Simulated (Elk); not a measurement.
# Structural energies of virtual metals along a row

Elk 11.2.3 (with local patches), all-electron APW+lo under LDA, scalar-relativistic bands without spin–orbit coupling, R·Kmax = 7.5, k spacing 0.17 Å⁻¹, smearing 0.05 to 0.08 eV. Each row is a metal of one kind of atom with the nuclear charge Z (fractional values are virtual atoms), in bcc, fcc and hcp (c/a = 1.62) at the volume given, which was set and not relaxed, so trends mix Z with V. N(EF) comes from the interpolated density of states. Spin is left out. Energies are extrapolated to zero smearing and carry up to 10 meV/atom of mesh noise.

| Z | V (Å³/atom) | fcc − bcc (meV/atom) | hcp − bcc (meV/atom) | N(EF) bcc (states/eV) | sphere radius (bohr) |
| --- | --- | --- | --- | --- | --- |
| 38.44 | 39.88 | 4 | -13 | 1.72 | 2.60 |
| 38.91 | 30.74 | ? | ? | 2.25 | 2.60 |
| 39.72 | 24.51 | ? | -146 | 1.94 | 2.60 |
| 47.03 | 17.99 | -40 | -28 | 0.30 | 2.57 |

Question: Give the missing entry: row "38.91", column "hcp − bcc (meV/atom)".

Answer: -108.

Question: What belongs in the row "38.91", column "fcc − bcc (meV/atom)"?

Answer: -103.

Question: Give the missing entry: row "39.72", column "fcc − bcc (meV/atom)".

Answer: -100.

Timing: 12 timed runs behind this took 15 to 56 s of wall time each (median 21 s), on one thread of Arm Neoverse N1. Launch command: `OMP_NUM_THREADS=1 elk`. The hosts were shared, so the times are rough.
